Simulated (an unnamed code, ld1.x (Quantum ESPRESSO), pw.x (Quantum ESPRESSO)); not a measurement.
pw.x on fcc H: one setting changed

Potential: ultrasoft, ld1.x (Quantum ESPRESSO) 7.5, PBEsol; core none, reference 1s1; waves: 1s (bound): rcut 1.65, rcutus 1.75 bohr; 1s channel at 0.65 Ry: rcut 1.65, rcutus 1.75 bohr; 2p channel at 0.15 Ry: rcut 1.25, rcutus 1.55 bohr; 2p channel at 0.55 Ry: rcut 1.25, rcutus 1.55 bohr; local part: all-electron potential smoothed inside 1.40 bohr (lloc = -1); core correction: none; augmentation: PSQ, radius 1.10 bohr.

The reference run (k-mesh 18³, cutoffs 40/320 Ry, Fermi–Dirac 0.01 Ry, mixing_beta 0.4, conv_thr 1e-9, no spin) gives 0.07 GPa at 2.917 Å³/atom, where all-electron LAPW gives -0.10 GPa. This run, with its own iteration cap, changes k-mesh points per axis to 1, a wrong or extreme entry chosen on purpose.

```
&control
  calculation='scf', prefix='x', pseudo_dir='./', outdir='./tmp', tstress=.true., disk_io='none'
/
&system
  ibrav=0, nat=1, ntyp=1, ecutwfc=40, ecutrho=320, nbnd=7,
  occupations='smearing', smearing='fd', degauss=0.01
/
&electrons
  conv_thr=1e-09, mixing_beta=0.4, electron_maxstep=70
/
ATOMIC_SPECIES
H 1.0 H.UPF
CELL_PARAMETERS angstrom
  0.00000000 1.13405855 1.13405855
  1.13405855 0.00000000 1.13405855
  1.13405855 1.13405855 0.00000000
ATOMIC_POSITIONS crystal
H 0.0000 0.0000 0.0000
K_POINTS automatic
1 1 1 0 0 0
```

```bash
pw.x < H.scf.in > H.scf.out
```

Question: How does the run end?

Answer: It converges in 5 iterations; the free energy moves by -10.41 eV/atom and the pressure by -400.72 GPa. The result is not a property of the crystal.

```
Message from routine setup:
     using ibrav=0 with symmetry is DISCOURAGED, use correct ibrav instead
     lattice parameter (alat)  =       3.0307  a.u.
     unit-cell volume          =      19.6849 (a.u.)^3
     number of electrons       =         1.00
     number of Kohn-Sham states=            7
     kinetic-energy cutoff     =      40.0000  Ry
     charge density cutoff     =     320.0000  Ry
     scf convergence threshold =      1.0E-09
     Exchange-correlation= PBESOL
     number of k points=     1  Fermi-Dirac smearing, width (Ry)=  0.0100
     iteration #  1     ecut=    40.00 Ry     beta= 0.40
     total energy              =      -1.83579121 Ry
     estimated scf accuracy    <       0.00127539 Ry
     iteration #  2     ecut=    40.00 Ry     beta= 0.40
     total energy              =      -1.83586021 Ry
     estimated scf accuracy    <       0.00046713 Ry
     iteration #  3     ecut=    40.00 Ry     beta= 0.40
     total energy              =      -1.83586165 Ry
     estimated scf accuracy    <          6.8E-09 Ry
     iteration #  4     ecut=    40.00 Ry     beta= 0.40
     total energy              =      -1.83586166 Ry
     estimated scf accuracy    <          5.6E-09 Ry
     iteration #  5     ecut=    40.00 Ry     beta= 0.40
     the Fermi energy is   -12.8418 ev
!    total energy              =      -1.83586166 Ry
     estimated scf accuracy    <          1.4E-12 Ry
     smearing contrib. (-TS)   =      -0.01386294 Ry
     The total energy is F=E-TS. E is the sum of the following terms:
     one-electron contribution =      -0.10672238 Ry
     hartree contribution      =       0.00825750 Ry
     xc contribution           =      -0.65383398 Ry
     ewald contribution        =      -1.06969985 Ry
     convergence has been achieved in   5 iterations
          total   stress  (Ry/bohr**3)                   (kbar)     P=    -4006.43
     Message from routine punch:
     Nothing written, as per user request (disk_io='none')
```

The run took about 0.2 s on one core of a shared host (Neoverse-V1, 32 threads, 247 GiB, load 12).
